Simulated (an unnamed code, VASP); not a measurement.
# Two plane-wave programs on Si12H6C

```
Si H C
1.0
     7.68059    0.00000    0.00000
     0.00000    7.68059    0.00000
     0.00000    0.00000   22.80875
Si H C
24 12 2
Direct
  0.10905 0.00000 0.66010
  0.14413 0.50000 0.64180
  0.41631 0.00000 0.65934
  0.43134 0.50000 0.67449
  0.01016 0.24610 0.60901
  0.01016 0.75390 0.60901
  0.48907 0.26004 0.61066
  0.48907 0.73996 0.61066
  0.25487 0.24905 0.54389
  0.25487 0.75095 0.54389
  0.74804 0.25337 0.55350
  0.74804 0.74663 0.55350
  0.24765 0.00000 0.48476
  0.25151 0.50000 0.48562
  0.74805 0.00000 0.49268
  0.75238 0.50000 0.49080
  0.99341 0.00000 0.42847
  0.99847 0.50000 0.42815
  0.50283 0.00000 0.42848
  0.50454 0.50000 0.42826
  0.00000 0.25000 0.36916
  0.00000 0.75000 0.36916
  0.50000 0.25000 0.36916
  0.50000 0.75000 0.36916
  0.84897 0.25000 0.32882
  0.15103 0.25000 0.32882
  0.84897 0.75000 0.32882
  0.15103 0.75000 0.32882
  0.34897 0.25000 0.32882
  0.65103 0.25000 0.32882
  0.34897 0.75000 0.32882
  0.65103 0.75000 0.32882
  0.10540 0.11552 0.76538
  0.10540 0.88448 0.76538
  0.41695 0.11572 0.76456
  0.41695 0.88428 0.76456
  0.15951 0.00000 0.74362
  0.36254 0.00000 0.74301
```

Alike in both runs: functional PBE; k mesh 3 × 3 × 1; occupations gaussian, width 0.05 eV; no spin polarisation.

The unnamed code relaxed the structure, and its values are those at the end. VASP's run is a single point on that final structure, the one shown.

|  | VASP | unnamed code |
| --- | --- | --- |
| version | VASP 6.6.1 | unnamed code |
| potentials or method | VASP PAW PBE potentials, release 64 (Si, H, C) | scalar-relativistic, plane waves, PAW |
| plane-wave cutoff (eV) | 520 | 420 |
| valence electrons in the cell | 116 | 116 |

|  | VASP | unnamed code | unnamed code less VASP |
| --- | --- | --- | --- |
| gap on the k mesh at the Fermi level (eV) | 0.78 | 0.78 | -0.001 |
| least direct gap on the mesh (eV) | 0.85 | 0.85 | +0.001 |
| rms of the force components (eV/Å) | 0.056 | 0.055 | -0.0010 |

The unnamed code warned: «xc_potential_rough_in_thin_density».

PBE gaps usually lie below the measured ones, often by a third to a half.

How long it took:

|  | unnamed code | VASP |
| --- | --- | --- |
| wall time | 103 s | not given |
| run on | 8 threads | 1 core |
| processor | Arm Neoverse V1 | Intel Xeon 6975P-C (Granite Rapids) |
| launch command | `dft run input.yaml --threads 8 --pin off --max-ram 12288MiB --backend cpu --events-out ev --progress --plain --runs-dir out` | `mpirun -np 1 vasp_std > vasp.out` |

Each run was timed once on a host shared with other jobs, which can slow it. The unnamed code's time covers its whole relaxation, of 13 steps. The unnamed code was a development build.
